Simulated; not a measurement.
LaN (rocksalt), relaxed with r2SCAN. It is cubic, Fm-3m (No. 225); conventional cell a = 5.306 Å, 18.67 Å³ an atom. La has 6 N at 2.65 Å; N has 6 La at 2.65 Å.

The axes x, y and z are those of this cell:
```
La N
1.0
     0.00000    2.65276    2.65276
     2.65276    0.00000    2.65276
     2.65276    2.65276    0.00000
La N
1 1
Direct
  0.00000 0.00000 0.00000
  0.50000 0.50000 0.50000
```

Unstrained: The HSE06 gap is direct at X: 0.787 eV. Meshes: HSE06 6×6×6. Strains are changes of length per length. After each strain the atoms were relaxed again with r2SCAN within the symmetry that the strain leaves, so tilts or polar shifts that break it weren't tested; points keep the names that they have in the unstrained zone. Calculated for a static, non-magnetic cell.

(1) Estimate what uniaxial -1.87 % along z, other directions held does to the gap.

(2) Apply uniaxial +3.69 % along x, other directions held. How far does the gap move, against the unstrained cell?

(3) Estimate what biaxial -0.64 % in x and y, z held does to the gap.

(4) Order the strained cells by their HSE06 gap, smallest first.
A. biaxial -0.64 % in x and y, z held
B. uniaxial +3.69 % along x, other directions held
C. uniaxial -1.87 % along z, other directions held

## Answers

(1) HSE06: the gap goes from 0.787 to 0.525 eV (-0.262 eV).

(2) HSE06: the gap goes from 0.787 to 0.796 eV (+0.009 eV).

(3) HSE06: the gap goes from 0.787 to 0.686 eV (-0.101 eV).

(4) C (0.52 eV), A (0.69 eV), B (0.80 eV).

Spin-orbit coupling is left out.

The meshes of the hybrids are coarse, so their gaps aren't converged to the digits shown.

Run times: 4 timed runs behind this (HSE06 single point; inputs of 2 atoms) took 36 to 56 s of wall time each, on 2 to 4 threads (processor not recorded). The program was a development build.
